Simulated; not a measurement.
All numbers below come from DFT PBE, scalar-relativistic, plane waves, PAW. Settings: cutoff 420 eV, Γ-centred meshes spaced at most about 0.3 Å⁻¹, and about 0.25 Å⁻¹ or finer for metals (2π included), Gaussian smearing. No spin polarisation in the final relaxations.

Temperature and zero-point effects are left out.

Two relaxed structures of Be3ZnTe4:

A.

```xyz
8
Lattice="-2.7465 2.7465 5.4587 2.7465 -2.7465 5.4587 2.7465 2.7465 -5.4587" Properties=species:S:1:pos:R:3 pbc="T T T"
Be    0.0000    0.0000    5.4587
Be    0.0000    2.7465    2.7293
Be    2.7465    0.0000    2.7293
Zn    0.0000    0.0000    0.0000
Te    0.0000    0.0000    8.0149
Te    0.0000    0.0000    2.9025
Te    0.0000    2.7465    0.0000
Te    2.7465    0.0000    0.0000
```

B.

```xyz
8
Lattice="3.8802 0.0000 0.0000 0.0000 3.8802 0.0000 0.0000 0.0000 10.9469" Properties=species:S:1:pos:R:3 pbc="T T T"
Be    0.0000    0.0000    8.2724
Be    0.0000    0.0000    2.6746
Be    1.9401    1.9401    0.0000
Zn    1.9401    1.9401    5.4735
Te    0.0000    0.0000    5.4735
Te    1.9401    1.9401    2.5512
Te    0.0000    0.0000    0.0000
Te    1.9401    1.9401    8.3957
```

Question: Which is lower in energy, and by how much?

Answer: They are level within the accuracy (2 meV/atom apart, with B the lower in these runs). A has Be and Zn ordered on rock salt sites, space group I4/mmm (No. 139), 20.6 Å³/atom and no gap on its mesh; B has Be and Zn ordered on rock salt sites, space group P4/mmm (No. 123), 20.6 Å³/atom and no gap. Even the lower one lies +0.09 eV/atom against the reference forms of the elements (uncorrected), so neither is stable at this level. In A, Be on a site of symmetry 4/mmm is surrounded by 2 Te at 2.56 Å and 4 Te at 2.75 Å; Zn is surrounded by 6 Te at 2.75–2.90 Å; Te on a site of symmetry 4mm has 1 Be at 2.56 Å, 4 Be at 2.75 Å and 1 Zn at 2.90 Å; 2 more sites not described. In B, around Be on a site of symmetry 4mm lie 6 Te at 2.67–2.80 Å; Zn is surrounded by 4 Te at 2.74 Å and 2 Te at 2.92 Å; Te on a site of symmetry 4/mmm is surrounded by 4 Zn at 2.74 Å and 2 Be at 2.80 Å; 3 more sites not described. Both come from invented guesses. A third cell relaxed alike, in P-4m2, lies 0.46 eV/atom below the lower of the two.

For metals, differences of a few meV/atom aren't resolved. These runs have no spin–orbit coupling, which can matter for Te. Cells relaxed within their symmetry can be saddle points.

Cost: 3 of the runs behind this (PBE cell relaxation; inputs of 8 atoms) took 1.7 to 2 min of wall time each, on one thread of Intel Xeon 6975P-C (Granite Rapids). Launch command: `dft run input.yaml --threads 1 --pin off --max-ram 2560MiB --backend cpu --events-out ev --progress --plain --runs-dir out`. The hosts were shared with other jobs. The program was a development build.
